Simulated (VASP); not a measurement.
# KCdCl3 in VASP: one cell, several levels of theory

Aim: gap, levels, forces and stress of KCdCl3 built on the cubic perovskite prototype, under -4.0 % equal strain in all directions at fixed geometry. Runs: PBE, r2SCAN. This is a trial cell built on a prototype, not taken from a measured structure, and it needn't be the compound's ground state.

Code: VASP 6.6.1. PAW datasets, plane waves. Computed, not measured; no magnetism was allowed, and the structure may never have been made.

## 1. The structure to begin with

The cell comes from an earlier relaxation with r2SCAN in another program.

The symmetry is Pm-3m (No. 221, cubic); conventional cell a = 4.983 Å, 24.75 Å³ an atom. K has 12 Cl at 3.52 Å; Cd has 6 Cl at 2.49 Å; Cl has 2 Cd at 2.49 Å and 4 K at 3.52 Å.

Coordinates:

```xyz
5
Lattice="4.9833 0.0000 0.0000 0.0000 4.9833 0.0000 0.0000 0.0000 4.9833" Properties=species:S:1:pos:R:3 pbc="T T T"
K     0.0000    0.0000    0.0000
Cd    2.4916    2.4916    2.4916
Cl    2.4916    2.4916    0.0000
Cl    2.4916    0.0000    2.4916
Cl    0.0000    2.4916    2.4916
```

## 2. PBE

INCAR

```
ENCUT = 520.000000
SIGMA = 0.020000
EDIFF = 1.00e-07
GGA = PE
PREC = Accurate
IBRION = -1
ISIF = 2
ISMEAR = -1
NBANDS = 29
NELM = 120
NSW = 0
LASPH = .TRUE.
LCHARG = .FALSE.
LWAVE = .FALSE.
LREAL = .FALSE.
```

KPOINTS

```
KPOINTS created by Atomic Simulation Environment
0
Gamma
6 6 6
0 0 0
```

KPOINTS_OPT

```
special points
4
Reciprocal
0.0000000000 0.0000000000 0.0000000000 1
0.0000000000 0.5000000000 0.0000000000 1
0.5000000000 0.5000000000 0.0000000000 1
0.5000000000 0.5000000000 0.5000000000 1
```

POSCAR

```
K  Cd Cl
 1.0000000000000000
     4.9832723677999997    0.0000000000000000    0.0000000000000000
     0.0000000000000000    4.9832723677999997    0.0000000000000000
     0.0000000000000000    0.0000000000000000    4.9832723677999997
 K   Cd  Cl
   1   1   3
Cartesian
  0.0000000000000000  0.0000000000000000  0.0000000000000000
  2.4916361838999999  2.4916361838999999  2.4916361838999999
  2.4916361838999999  2.4916361838999999  0.0000000000000000
  2.4916361838999999  0.0000000000000000  2.4916361838999999
  0.0000000000000000  2.4916361838999999  2.4916361838999999
```

The run uses the recommended PBE PAW datasets (42 valence electrons a neutral cell).

On the command line:

```
mpirun -np 1 vasp_std
```

Standard output, without the iteration lines:

```text
POSCAR found type information on POSCAR K CdCl
 POSCAR found :  3 types and       5 ions
 LDA part: xc-table for (Slater+PW92), standard interpolation
 POSCAR, INCAR and KPOINTS ok, starting setup
 FFT: planning ... GRIDC
 FFT: planning ... GRID_SOFT
 FFT: planning ... GRID
 WAVECAR not read
 entering main loop
 Start KPOINTS_OPT (optional k-point list driver)
k-point batch [1-4\4]
```

OSZICAR:

```text
N       E                     dE             d eps       ncg     rms          rms(c)
DAV:   1     0.326360377775E+03    0.32636E+03   -0.20309E+04  1160   0.134E+03
DAV:   2     0.755487144486E+01   -0.31881E+03   -0.30933E+03  1430   0.325E+02
DAV:   3    -0.142280864558E+02   -0.21783E+02   -0.21715E+02  1435   0.834E+01
DAV:   4    -0.148308564867E+02   -0.60277E+00   -0.60194E+00  2012   0.117E+01
DAV:   5    -0.148341339016E+02   -0.32774E-02   -0.32771E-02  1489   0.879E-01    0.119E+01
DAV:   6    -0.140006004069E+02    0.83353E+00   -0.15603E+00  1550   0.131E+01    0.933E+00
DAV:   7    -0.139230986855E+02    0.77502E-01   -0.85127E-01  1478   0.556E+00    0.395E+00
DAV:   8    -0.139240586461E+02   -0.95996E-03   -0.17892E-01  1360   0.395E+00    0.857E-01
DAV:   9    -0.139222997641E+02    0.17589E-02   -0.32512E-02  1435   0.204E+00    0.568E-01
DAV:  10    -0.139217989617E+02    0.50080E-03   -0.42752E-03  1437   0.657E-01    0.613E-02
DAV:  11    -0.139219396656E+02   -0.14070E-03   -0.95539E-04  1454   0.267E-01    0.101E-01
DAV:  12    -0.139218816484E+02    0.58017E-04   -0.34839E-04  1511   0.182E-01    0.149E-02
DAV:  13    -0.139218863252E+02   -0.46768E-05   -0.18944E-05  1446   0.278E-02    0.135E-02
DAV:  14    -0.139218862133E+02    0.11184E-06   -0.56807E-06  1524   0.225E-02    0.282E-03
DAV:  15    -0.139218860779E+02    0.13548E-06   -0.42903E-07  1435   0.533E-03    0.130E-03
DAV:  16    -0.139218859716E+02    0.10621E-06   -0.61079E-08   977   0.213E-03    0.598E-04
DAV:  17    -0.139218859686E+02    0.30973E-08   -0.16241E-08   845   0.722E-04
   1 F= -.13921886E+02 E0= -.13921886E+02  d E =-.911045E-12
       N       E                     dE             ncg
DAV:   1     0.250104065294E+04   -0.31549E+04      232
DAV:   2     0.127192585627E+04   -0.12291E+04      281
DAV:   3     0.118791814293E+04   -0.84008E+02      283
DAV:   4     0.118552413855E+04   -0.23940E+01      403
DAV:   5     0.118549506266E+04   -0.29076E-01      304
DAV:   6     0.118549477017E+04   -0.29249E-03      352
DAV:   7     0.118549476335E+04   -0.68182E-05      336
DAV:   8     0.118549476320E+04   -0.15369E-06      344
DAV:   9     0.118549476319E+04   -0.70168E-08      240
```

The lines after F= are the extra pass for the points of KPOINTS_OPT, at fixed density; their E is not a total energy.

From OUTCAR:

```text
k-points           NKPTS =     20   k-points in BZ     NKDIM =     20   number of bands    NBANDS=     29

   NELECT =      42.0000    total number of electrons

   dimension x,y,z NGX =    40 NGY =   40 NGZ =   40
   dimension x,y,z NGXF=    80 NGYF=   80 NGZF=   80

  energy-cutoff  :      520.00
  volume of cell :      123.75
      direct lattice vectors                 reciprocal lattice vectors
     4.983272368  0.000000000  0.000000000     0.200671351  0.000000000  0.000000000
     0.000000000  4.983272368  0.000000000     0.000000000  0.200671351  0.000000000
     0.000000000  0.000000000  4.983272368     0.000000000  0.000000000  0.200671351

 k-points in reciprocal lattice and weights: KPOINTS created by Atomic Simulation Env
   0.00000000  0.00000000  0.00000000       0.005
   0.16666667  0.00000000  0.00000000       0.028
   0.33333333  0.00000000  0.00000000       0.028
   0.50000000  0.00000000  0.00000000       0.014
   0.16666667  0.16666667  0.00000000       0.056
   0.33333333  0.16666667  0.00000000       0.111
   0.50000000  0.16666667  0.00000000       0.056
   0.33333333  0.33333333  0.00000000       0.056
[... 12 more k-points ...]

 E-fermi :   1.1183

 k-point     1 :       0.0000    0.0000    0.0000
  band No.  band energies     occupation
      1     -27.9747      2.00000
      2     -13.8803      2.00000
      3     -13.1348      2.00000
      4     -13.1348      2.00000
      5     -11.4505      2.00000
      6     -11.4505      2.00000
      7     -11.4505      2.00000
      8      -6.2251      2.00000
      9      -6.2251      2.00000
     10      -6.2251      2.00000
     11      -5.7952      2.00000
     12      -5.7952      2.00000
     13      -3.1524      2.00000
     14      -3.1524      2.00000
     15      -3.1524      2.00000
     16      -0.8028      2.00000
     17      -0.8028      2.00000
     18      -0.8028      2.00000
     19      -0.5515      2.00000
     20      -0.5515      2.00000
     21      -0.5515      2.00000
     22       2.6500      0.00000
     23       5.4056      0.00000
     24       7.0507      0.00000
     25       7.0507      0.00000
     26       8.1644      0.00000
     27       8.1644      0.00000
     28       8.1644      0.00000
     29      11.6194      0.00000

 k-point     2 :       0.1667    0.0000    0.0000
  band No.  band energies     occupation
      1     -27.9745      2.00000
      2     -13.8339      2.00000
      3     -13.1489      2.00000
      4     -13.1328      2.00000
      5     -11.4493      2.00000
      6     -11.4493      2.00000
      7     -11.4384      2.00000
      8      -6.2436      2.00000
      9      -6.2436      2.00000
     10      -6.2248      2.00000
     11      -6.1424      2.00000
     12      -5.7950      2.00000
     13      -3.0968      2.00000
     14      -3.0968      2.00000
     15      -2.8603      2.00000
     16      -0.8636      2.00000
     17      -0.8259      2.00000
     18      -0.8259      2.00000
     19      -0.8128      2.00000
     20      -0.5878      2.00000
     21      -0.5878      2.00000
     22       3.2404      0.00000
     23       5.7457      0.00000
     24       7.2382      0.00000
     25       7.3488      0.00000
     26       8.2738      0.00000
     27       8.3947      0.00000
     28       8.3947      0.00000
     29      11.2456      0.00000

 k-point     3 :       0.3333    0.0000    0.0000
  band No.  band energies     occupation
      1     -27.9742      2.00000
      2     -13.7345      2.00000
      3     -13.1792      2.00000
      4     -13.1287      2.00000
      5     -11.4471      2.00000
      6     -11.4471      2.00000
      7     -11.4154      2.00000
      8      -6.6972      2.00000
      9      -6.2795      2.00000
     10      -6.2795      2.00000
     11      -6.2241      2.00000
     12      -5.7944      2.00000
     13      -2.9815      2.00000
     14      -2.9815      2.00000
     15      -2.3547      2.00000
     16      -1.3124      2.00000
     17      -0.9795      2.00000
     18      -0.8799      2.00000
     19      -0.8799      2.00000
     20      -0.6569      2.00000
     21      -0.6569      2.00000
     22       4.6259      0.00000
     23       6.5961      0.00000
     24       7.6294      0.00000
     25       8.0394      0.00000
     26       8.5642      0.00000
     27       9.0345      0.00000
     28       9.0345      0.00000
     29      10.5333      0.00000

 k-point     4 :       0.5000    0.0000    0.0000
  band No.  band energies     occupation
      1     -27.9740      2.00000
      2     -13.6806      2.00000
      3     -13.1962      2.00000
      4     -13.1267      2.00000
      5     -11.4459      2.00000
      6     -11.4459      2.00000
      7     -11.4046      2.00000
      8      -6.9354      2.00000
      9      -6.2968      2.00000
     10      -6.2968      2.00000
     11      -6.2237      2.00000
     12      -5.7941      2.00000
     13      -2.9214      2.00000
     14      -2.9214      2.00000
     15      -1.9833      2.00000
     16      -1.6957      2.00000
     17      -1.0350      2.00000
     18      -0.9122      2.00000
     19      -0.9122      2.00000
     20      -0.6888      2.00000
     21      -0.6888      2.00000
     22       5.6543      0.00000
     23       7.3786      0.00000
     24       7.5974      0.00000
     25       8.4637      0.00000
     26       8.7902      0.00000
     27       9.4579      0.00000
     28       9.7479      0.00000
     29       9.7479      0.00000

 k-point     5 :       0.1667    0.1667    0.0000
  band No.  band energies     occupation
      1     -27.9743      2.00000
      2     -13.7856      2.00000
      3     -13.1545      2.00000
      4     -13.1381      2.00000
      5     -11.4482      2.00000
      6     -11.4442      2.00000
      7     -11.4341      2.00000
      8      -6.2640      2.00000
      9      -6.2558      2.00000
     10      -6.2435      2.00000
     11      -6.2434      2.00000
     12      -5.9953      2.00000
     13      -3.2542      2.00000
     14      -3.0373      2.00000
     15      -2.3963      2.00000
     16      -1.1724      2.00000
     17      -0.9407      2.00000
     18      -0.8457      2.00000
     19      -0.7542      2.00000
     20      -0.6301      2.00000
     21      -0.4053      2.00000
     22       3.6844      0.00000
     23       6.0512      0.00000
     24       7.4843      0.00000
     25       7.5312      0.00000
     26       8.4384      0.00000
     27       8.5414      0.00000
     28       8.6192      0.00000
     29      10.8888      0.00000

 k-point     6 :       0.3333    0.1667    0.0000
  band No.  band energies     occupation
      1     -27.9740      2.00000
      2     -13.6810      2.00000
      3     -13.1819      2.00000
      4     -13.1363      2.00000
      5     -11.4459      2.00000
      6     -11.4415      2.00000
      7     -11.4187      2.00000
      8      -6.7197      2.00000
      9      -6.3029      2.00000
     10      -6.2796      2.00000
     11      -6.2431      2.00000
     12      -6.0605      2.00000
     13      -3.2650      2.00000
     14      -2.9129      2.00000
     15      -1.8673      2.00000
     16      -1.5007      2.00000
     17      -1.1110      2.00000
     18      -0.8939      2.00000
     19      -0.7121      2.00000
     20      -0.6817      2.00000
     21      -0.3710      2.00000
     22       4.8848      0.00000
     23       6.8323      0.00000
     24       7.8792      0.00000
     25       8.1519      0.00000
     26       8.7156      0.00000
     27       9.1117      0.00000
     28       9.1349      0.00000
     29      10.2621      0.00000

 k-point     7 :       0.5000    0.1667    0.0000
  band No.  band energies     occupation
      1     -27.9738      2.00000
      2     -13.6229      2.00000
      3     -13.2000      2.00000
      4     -13.1344      2.00000
      5     -11.4448      2.00000
      6     -11.4410      2.00000
      7     -11.4106      2.00000
      8      -6.9473      2.00000
      9      -6.3217      2.00000
     10      -6.2972      2.00000
     11      -6.2429      2.00000
     12      -6.0659      2.00000
     13      -3.2419      2.00000
     14      -2.8473      2.00000
     15      -1.7503      2.00000
     16      -1.5018      2.00000
     17      -1.2278      2.00000
     18      -0.9248      2.00000
     19      -0.7499      2.00000
     20      -0.5757      2.00000
     21      -0.4751      2.00000
     22       5.8737      0.00000
     23       7.5921      0.00000
     24       7.8441      0.00000
     25       8.5942      0.00000
     26       8.9114      0.00000
     27       9.0551      0.00000
     28       9.5762      0.00000
     29       9.7054      0.00000

[... the tables of k-points 8 to 20 left out ...]

  Total        5.6723616      5.6723616      5.6723616     -0.0000000     -0.0000000      0.0000000
  in kB       73.4396533     73.4396533     73.4396533     -0.0000000     -0.0000000      0.0000000
  external PRESSURE =      73.4396533 kB  Pullay stress =       0.0000000 kB

 POSITION                                       TOTAL-FORCE (eV/Angst)
 -----------------------------------------------------------------------------------
      0.00000      0.00000      0.00000         0.000000      0.000000      0.000000
      2.49164      2.49164      2.49164         0.000000      0.000000      0.000000
      2.49164      2.49164      0.00000         0.000000      0.000000      0.000000
      2.49164      0.00000      2.49164         0.000000      0.000000      0.000000
      0.00000      2.49164      2.49164         0.000000      0.000000      0.000000
 -----------------------------------------------------------------------------------
    total drift:                                0.000000      0.000000     -0.000000

  FREE ENERGIE OF THE ION-ELECTRON SYSTEM (eV)
  ---------------------------------------------------
  free  energy   TOTEN  =       -13.9218859686 eV

  energy  without entropy=      -13.9218859686  energy(sigma->0) =      -13.92188597
```

Run time: 72 s. Hardware: 1 MPI rank of Intel Xeon Platinum 8488C, shared host; peak memory 0.28 GiB.

The levels at the points of KPOINTS_OPT are read from vasprun.xml.

Levels at the named points, in eV from the top of band v (v: the last filled band by count, c: the next):

| point | v−1 | v | c | c+1 |
| --- | --- | --- | --- | --- |
| Γ | -1.17 | -1.17 | 2.03 | 4.79 |
| X | -1.31 | -1.31 | 5.03 | 6.76 |
| M | -0.68 | -0.01 | 7.10 | 7.41 |
| R | 0.00 | 0.00 | 6.02 | 6.08 |

PBE gives an indirect gap of 2.03 eV, from R to Γ; the least direct gap is 3.20 eV. Pressure: 7.34 GPa; the forces vanish within 0.01 eV/Å.

(Part 1 of 2 ends here.)
